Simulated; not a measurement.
# RbGdS2 (NaFeO2 type): zero-pressure volume and bulk modulus with PBE + D3(BJ)-ATM

The task here is to estimate one member of a computed series from the others.

Computed with an electronic-structure code (DFT PBE + D3(BJ)-ATM with U = 6 eV on Gd 4f, scalar-relativistic, plane waves, PAW, unless a step's input says otherwise).

3 further runs of the same task are left out: 1 that didn't finish, 2 set aside as unsound or not needed.

### The starting structure

Symmetry: R-3m, No. 166, trigonal system. Conventional cell: a = 4.107 Å, b = 4.107 Å, c = 22.930 Å, α = 90.00°, β = 90.00°, γ = 120.00°. Around Rb (site symmetry -3m) lie 6 S at 3.32 Å. Around Gd (site symmetry -3m) lie 6 S at 2.80 Å. S (site symmetry 3m) has 3 Gd at 2.80 Å and 3 Rb at 3.32 Å as nearest neighbours.

As a file:

```
CELL_PARAMETERS angstrom
2.05364 1.18567 7.64345
-2.05364 1.18567 7.64345
0.00000 -2.37134 7.64345
ATOMIC_POSITIONS crystal
Rb 0.50000 0.50000 0.50000
Gd 0.00000 0.00000 0.00000
S 0.26818 0.26818 0.26818
S 0.73182 0.73182 0.73182
```

At PBE+U (U_eff = 6 eV on Gd 4f), an earlier run found 0.79 GPa for this cell of 27.917 Å³/atom (6×6×6 mesh), gap on the mesh 2.02 eV, moments in the atoms' spheres Gd 6.99 μB.

The first run:

input.yaml

```yaml
crystal:
  lattice:
    - [2.0536369614, 1.1856678525, 7.6434462323]
    - [-2.0536369614, 1.1856678525, 7.6434462323]
    - [0.0, -2.371335705, 7.6434462322]
  atoms:
    - { symbol: Rb, position: [0.5, 0.5, 0.5] }
    - { symbol: Gd, position: [0.0, 0.0, 0.0], spin: 7.69 }
    - { symbol: S, position: [0.2681818729, 0.2681818729, 0.2681818729] }
    - { symbol: S, position: [0.7318181271, 0.7318181271, 0.7318181271] }
basis:
  ecutwfc: 420
  ecutrho_ratio: 4
kpoints:
  mp_grid: { grid: [6, 6, 6] }
hamiltonian:
  xc: pbe
  dispersion: d3bjatm
  hubbard: { sites: [{ species: Gd, l: f, u_eff: 6.0 }] }
scf:
  occupations: { method: gaussian, width: 0.05 }
  lower_state_search: "off"
output:
  forces: true
  stress: true
  eigenvalues: true
  populations: true
magnetization:
  spin_polarized: true
relax:
  f_tol: 0.02
  max_steps: 40
  cell: { stress_tol: 0.2, fix: [volume] }
checkpoint:
  read: start.run
  write: ck
  compress: false
  write_wavefunctions: false
  write_every: 100000
```

start.run holds the state of a PBE+U run on this cell.

Command:

```bash
dft run input.yaml --threads 4 --pin off --max-ram 6144MiB --backend cpu --events-out ev --progress --plain --runs-dir out
```

Steps of the session up to this table: At the given cell; Stepping to 27.778 Å³/atom; Stepping to 27.437 Å³/atom; Volume × 0.98 of the new zero; Volume × 1.02 of the new zero; Volume × 0.96 of the new zero; Volume × 1.04 of the new zero.

One table of the session follows, with a row left open; its other results are not shown here.

It belongs to the step «Energy and pressure against volume». 

| volume (Å³/atom) | energy (meV/atom) | pressure (GPa) |
| --- | --- | --- |
| 26.339 | 6.57 | 2.00 |
| 26.888 | ? | ? |
| 27.437 | 0.00 | 0.00 |
| 27.986 | 1.47 | -0.85 |
| 28.534 | 5.68 | -1.61 |

Q: Estimate the row for volume (Å³/atom) = 26.888 from the others.

Worked estimate for «energy (meV/atom)». A straight line through the neighbours (26.339, 6.57) and (27.437, 0.00) gives 6.57 + (0.00 − 6.57) × (26.888 − 26.339) / (27.437 − 26.339) = 3.28; a parabola fitted to 3 rows on both sides gives 1.70.

**Answer.** energy (meV/atom): 1.58; pressure (GPa): 0.94. In «energy (meV/atom)» the line misses by +1.70 and the parabola by +0.12.

Time and hardware: 8 of the runs behind this (inputs of 4 atoms) needed 9.7 to 15 s of wall time each (median 14 s), on 4 threads of AMD EPYC 7B13 (Zen 3). Among them: PBE+U fixed-volume relaxation, 11 s. The hosts were shared, and the program was a development build.
